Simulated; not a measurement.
The elements of this relaxed trial crystal are hidden behind letters.

```
lattice vectors (Å)
   5.0165    0.0000    0.0000
   0.0000    5.0165    0.0000
   0.0000    0.0000    3.9585
fractional positions
X 0.0000 0.0000 0.0000
X 0.5000 0.5000 0.5000
Z 0.3193 0.3193 0.0000
Z 0.6807 0.6807 0.0000
Z 0.1807 0.8193 0.5000
Z 0.8193 0.1807 0.5000
```

Method: DFT PBE, scalar-relativistic, plane waves, PAW, and for the lanthanide a 4f-in-core norm-conserving potential. The final run on the 6-atom cell used 690 eV, a Γ-centred 8×8×10 mesh, 0.10 eV smearing and no spin polarisation.

- Space group: P4_2/mnm (No. 136)
- Conventional cell: a = 5.016 Å, c = 3.959 Å
- Volume per atom: 16.60 Å³
- Density: 6.77 g/cm³
- Formation energy: −3.20 eV/atom
- Gap on the 8×8×10 mesh of the 6-atom cell: 0 eV (a metal)

Energies are uncorrected and count from the elements' standard states at the same level.

Q: X is a lanthanide and Z is a p-block element of period 2. Which elements are they?

A: X = Ho, Z = F, so the formula is HoF2, here in the rutile type. Density times volume gives a mean mass of 6.77 × 16.60/1.6605 = 67.7 u per atom, and this set has 67.6 u. Ho has 6 F at 2.27–2.36 Å; F is surrounded by 3 Ho at 2.27–2.36 Å and 1 F at 2.56 Å. Other sets within the hints have nearly the same mass, so mass alone doesn't settle it; this one was computed.

Symmetry constrained the relaxation, so the result can be a saddle point. Another cell of HoF2 relaxed alike, in I4/mmm, lies 25 meV/atom lower, so this cell isn't the stable form at this level.

The lanthanide is trivalent by construction, without f bands, f moments or other valences. The reference runs of the other elements, and any phases without the lanthanide, used 420 eV, which shifts energies against them by under 10 meV/atom. The lanthanide's reference is the lowest of its hcp, dhcp and fcc cells.

Wall-clock times with 6 atoms in the input, where recorded: PBE single point, 11 s; PBE cell relaxation (2 runs), 90 s to 6.3 min each. They ran on one thread of Arm Neoverse V1. Launch command: `dft run input.yaml --threads 1 --pin off --max-ram 2560MiB --backend cpu --events-out ev --progress --plain --runs-dir out`. Each time covers all that its run computed. The hosts were shared with other jobs. The program was a development build.
